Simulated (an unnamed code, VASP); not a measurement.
## Two plane-wave programs on HgS

Contents of INCAR:

```
ALGO = Fast
EDIFF = 1E-6
ENCUT = 520
ISIF = 2
ISMEAR = 0
LASPH = T
LCHARG = T
LELF = T
LREAL = F
LVHAR = T
LWAVE = F
NBANDS = 16
NELM = 80
PREC = Accurate
SIGMA = 0.05
```

File KPOINTS:

```
k-points
0
Gamma
  6 6 6
```

POSCAR

```
HgS
1.0
    0.0000000000      2.6918501671      2.6918501671
    2.6918501671      0.0000000000      2.6918501671
    2.6918501671      2.6918501671      0.0000000000
Hg S
1 1
Direct
    0.0000000000      0.0000000000      0.0000000000
    0.5000000000      0.5000000000      0.5000000000
```

Input for the unnamed code:

```yaml
crystal:
  lattice:
    - [0.0, 2.6918501671, 2.6918501671]
    - [2.6918501671, 0.0, 2.6918501671]
    - [2.6918501671, 2.6918501671, 0.0]
  atoms:
    - { symbol: Hg, position: [0.0, 0.0, 0.0] }
    - { symbol: S, position: [0.5, 0.5, 0.5] }
basis:
  ecutwfc: 420
kpoints:
  mp_grid: { grid: [6, 6, 6] }
hamiltonian:
  xc: lda
scf:
  occupations: { method: gaussian, width: 0.05 }
output:
  forces: true
  stress: true
  eigenvalues: true
```

Measurements of this composition are mostly on another form, of space group No. 152.

Alike in both runs: task single point; functional LDA; k mesh 6 × 6 × 6; occupations gaussian, width 0.05 eV; no spin polarisation.

|  | VASP | unnamed code |
| --- | --- | --- |
| version | VASP 6.6.1 | unnamed code |
| potentials or method | VASP PAW LDA potentials, release 64 (Hg, S) | scalar-relativistic, plane waves, PAW |
| plane-wave cutoff (eV) | 520 | 420 |
| valence electrons in the cell | 18 | 26 |

```csv
,VASP,unnamed code,unnamed code less VASP
gap on the k mesh at the Fermi level (eV),none,none,-
pressure (GPa),1.6,0.6,-1.01
```

A gap of «none» marks a metal or a gap that the smearing closes. The two sets of potentials don't hold the same shells in valence.

The runs have no spin-orbit coupling, so splittings on Hg are missing.

Time and hardware:

|  | unnamed code | VASP |
| --- | --- | --- |
| wall time | 1.7 s | not given |
| run on | 1 thread | 1 core |
| processor | Arm Neoverse N1 | Intel Xeon Platinum 8175M (Skylake/Cascade Lake) |
| launch command | `dft run input.yaml --threads 1 --pin off --max-ram 1228MiB --backend cpu --events-out ev --progress --plain --runs-dir out` | `mpirun -np 1 vasp_std > vasp.out` |

Each time is that of a single run on a shared host, so it is rough. A time includes anything else that the run computed. The unnamed code was a development build.
